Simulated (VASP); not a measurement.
# GeS: screened Coulomb integrals of an active space by constrained RPA

GeS, molecule in box, 2 atoms in the cell. PBE, constrained RPA for the effective Coulomb interaction; PAW potentials S_GW, Ge_d_GW (PBE set).

Room added around the molecule (Å): 8; Target states: HOMO-2 to LUMO+1; Empty bands asked for: 192; Cutoff of the response function (eV): 80.

## Input

INCAR.step1:
```
ENCUT = 420 ; PREC = Accurate
ISMEAR = -1 ; SIGMA = 0.02
LASPH = True ; EDIFF = 1E-7
GGA = PE ; ALGO = Normal
NELM = 150 ; LWAVE = True
LCHARG = False
```

INCAR.step2, as INCAR.step1 but for:
```
- NELM = 150
+ NELM = 40
+ NELMIN = 12
+ NBANDS = 202
+ LOPTICS = True
```

INCAR.step3:
```
SYSTEM = GeS
ENCUT = 420
PREC = Accurate
ISMEAR = -1
SIGMA = 0.02
LASPH = .TRUE.
GGA = PE
ALGO = CRPA
NBANDS = 204
ENCUTGW = 80
PRECFOCK = Fast
LOCALIZED_BASIS = BLOCH
LWAVE = .FALSE.
LCHARG = .FALSE.
NCRPA_BANDS = 8 9 10 11 12
NTARGET_STATES = 8 9 10 11 12
```

KPOINTS:
```
k-points
0
Gamma
  1 1 1
```

POSCAR:
```
GeS
1.0
    8.0000000000      0.0000000000      0.0000000000
    0.0000000000      8.0000000000      0.0000000000
    0.0000000000      0.0000000000     10.0100000000
S Ge
1 1
Direct
    0.5000000000      0.5000000000      0.3994962100
    0.5000000000      0.5000000000      0.6005037900
```

Commands (each step's output is kept before the next begins):
```
cat potpaw_PBE.64/S_GW/POTCAR potpaw_PBE.64/Ge_d_GW/POTCAR > POTCAR
cp INCAR.step1 INCAR
mpirun -np 4 vasp_std > vasp.out
cp INCAR.step2 INCAR
mpirun -np 4 vasp_std > vasp.out
cp INCAR.step3 INCAR
mpirun -np 4 vasp_std > vasp.out
```

## Result

- Screened Coulomb integral, mean over all pairs of target states (eV): 6.85
- Bare Coulomb integral, mean over all pairs (eV): 8.47

Target levels:

| Band | Energy (eV) | Occupation |
|---|---|---|
| 8 | -6.35 | 1.00 |
| 9 | -6.35 | 1.00 |
| 10 | -6.30 | 1.00 |
| 11 | -2.54 | 0.00 |
| 12 | -2.54 | 0.00 |

Screened density-density integrals (eV):

| Band | 8 | 9 | 10 | 11 | 12 |
|---|---|---|---|---|---|
| 8 | 8.14 | 7.35 | 6.85 | 6.59 | 6.28 |
| 9 | 7.35 | 8.14 | 6.85 | 6.28 | 6.59 |
| 10 | 6.85 | 6.85 | 7.52 | 6.64 | 6.64 |
| 11 | 6.59 | 6.28 | 6.64 | 7.12 | 6.50 |
| 12 | 6.28 | 6.59 | 6.64 | 6.50 | 7.12 |

Screened exchange integrals (eV):

| Band | 8 | 9 | 10 | 11 | 12 |
|---|---|---|---|---|---|
| 8 | 8.14 | 0.39 | 0.30 | 0.94 | 0.27 |
| 9 | 0.39 | 8.14 | 0.30 | 0.27 | 0.94 |
| 10 | 0.30 | 0.30 | 7.52 | 0.39 | 0.39 |
| 11 | 0.94 | 0.27 | 0.39 | 7.12 | 0.31 |
| 12 | 0.27 | 0.94 | 0.39 | 0.31 | 7.12 |

Bare density-density integrals (eV):

| Band | 8 | 9 | 10 | 11 | 12 |
|---|---|---|---|---|---|
| 8 | 10.77 | 9.78 | 8.68 | 7.94 | 7.55 |
| 9 | 9.78 | 10.77 | 8.68 | 7.55 | 7.94 |
| 10 | 8.68 | 8.68 | 9.49 | 8.03 | 8.03 |
| 11 | 7.94 | 7.55 | 8.03 | 8.49 | 7.72 |
| 12 | 7.55 | 7.94 | 8.03 | 7.72 | 8.49 |

Limits: bands 8 and 9 have equal energies; bands 11 and 12 have equal energies, and equal levels are mixed arbitrarily, so single integrals with them aren't fixed.

VASP 6.6.1 took 37 s on 4 cores (Intel Xeon Platinum 8488C (Sapphire Rapids)), a shared host.
